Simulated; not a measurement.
# How far is this BN from the hull?

Theory: DFT PBE, scalar-relativistic, plane waves, PAW. Settings: cutoff 420 eV, Γ-centred meshes spaced at most about 0.3 Å⁻¹ (2π included), Gaussian smearing. No spin polarisation.

Formation energies are uncorrected and refer to the elements' standard structures at the same level (N₂ as a molecule).

Temperature and zero-point effects are left out. Weakly bound directions are ill-defined at this level, which has no dispersion term (P6_3/mmc), and this can change margins and order among such cells.

The competitors are the elements and 2 reference phases of this chemical system (from databases or known types: B13N2, BN), relaxed at the same level; other known phases may be missing.

The candidate was reached from: 4-connected net, two elements alternating.

```cif
data_structure
_symmetry_space_group_name_H-M 'P 1'
_symmetry_Int_Tables_number 1
_cell_length_a 6.3718
_cell_length_b 2.5478
_cell_length_c 6.3763
_cell_angle_alpha 90.000
_cell_angle_beta 118.661
_cell_angle_gamma 90.000
_cell_volume 90.83
loop_
_atom_site_label
_atom_site_type_symbol
_atom_site_fract_x
_atom_site_fract_y
_atom_site_fract_z
_atom_site_occupancy
B1 B 0.28066 0.75000 0.22730 1
B2 B 0.71934 0.25000 0.77270 1
B3 B 0.95736 0.75000 0.61238 1
B4 B 0.04264 0.25000 0.38762 1
B5 B 0.34339 0.25000 0.90855 1
B6 B 0.65661 0.75000 0.09145 1
N1 N 0.21929 0.25000 0.29338 1
N2 N 0.78071 0.75000 0.70662 1
N3 N 0.61394 0.25000 0.93651 1
N4 N 0.38605 0.75000 0.06349 1
N5 N 0.88430 0.75000 0.32845 1
N6 N 0.11570 0.25000 0.67154 1
```

Task: Is it stable, and against what?

Result: Not the lowest form: another structure of the same formula lies lower. Its formation energy is -0.996 eV/atom. The lowest competing phase at this composition is this:

```tsv
phase	space group	source	share of atoms	ΔE_f (eV/atom)
BN	P6_3/mmc (No. 194)	Materials Project	1.0000	-1.252
```

The candidate lies 0.26 eV/atom above this phase. The candidate matches no cell in the subsets of the Crystallography Open Database and the Materials Project at hand. The margin is far too high for a likely synthesis.
